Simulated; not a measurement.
Theory: DFT PBE, scalar-relativistic, plane waves, PAW. All cells share a 420 eV cutoff and Γ-centred k meshes spaced about 0.3 Å⁻¹ or finer (0.25 for metals, 2π included). No spin polarisation in the final relaxations.

These are static total energies at zero pressure. All come from trial cells, and lower structures may exist.

Question: Which of these relaxed structures of Zr₄ScCu is the lowest in energy?
A. Space group P-3m1 (No. 164), trigonal, a = 3.226 Å, c = 14.593 Å. Zr on its first site has 9 Zr at 3.12–3.23 Å and 3 Sc at 3.26 Å; around Zr on its second site lie 3 Cu at 2.82 Å and 9 Zr at 3.12–3.23 Å; around Sc lie 6 Sc at 3.23 Å and 6 Zr at 3.26 Å; Cu is surrounded by 6 Zr at 2.82 Å and 6 Cu at 3.23 Å.
B. Space group Cmmm (No. 65), orthorhombic, a = 6.127 Å, b = 9.386 Å, c = 4.792 Å. Zr on a site of symmetry m2m has 2 Cu at 2.84 Å, 5 Zr at 2.96–3.03 Å, 1 Sc at 3.18 Å, 2 Sc at 3.42 Å and 2 Zr at 3.48 Å; around Zr on a site of symmetry 2/m lie 2 Cu at 2.80 Å, 6 Zr at 2.96–3.06 Å and 4 Sc at 3.69 Å; Sc has 2 Zr at 3.18 Å, 4 Zr at 3.42 Å and 8 Zr at 3.69 Å; Cu has 8 Zr at 2.80–2.84 Å.

Answer: A. It has space group P-3m1 (No. 164); the next, B, with space group Cmmm (No. 65), lies 151 meV/atom higher. Counting all near atoms (those within 1.25 times the shortest distance at each site; a plus sign parts nearer from farther groups; a slash parts the counts of unlike sites), the lowest has Zr 12/3+9, Sc 12, Cu 6+6 and the next has Zr 8/12, Sc 18, Cu 8. Even the lowest lies +0.07 eV/atom against the elements.

With atoms moved at random, P-3m1 (by 24 meV/atom) fell into a lower structure. Without a clear test, and held by symmetry: Cmmm. Some types were kept out of the candidates beforehand, so the set may lack a known form.

Run times: 4 of the runs behind this (PBE cell relaxation; inputs of 6 atoms) took 1.8 to 2.5 min of wall time each, on one thread of Arm Neoverse N1. Launch command: `dft run input.yaml --threads 1 --pin off --max-ram 2560MiB --backend cpu --events-out ev --progress --plain --runs-dir out`. The hosts were shared with other jobs. The program was a development build.
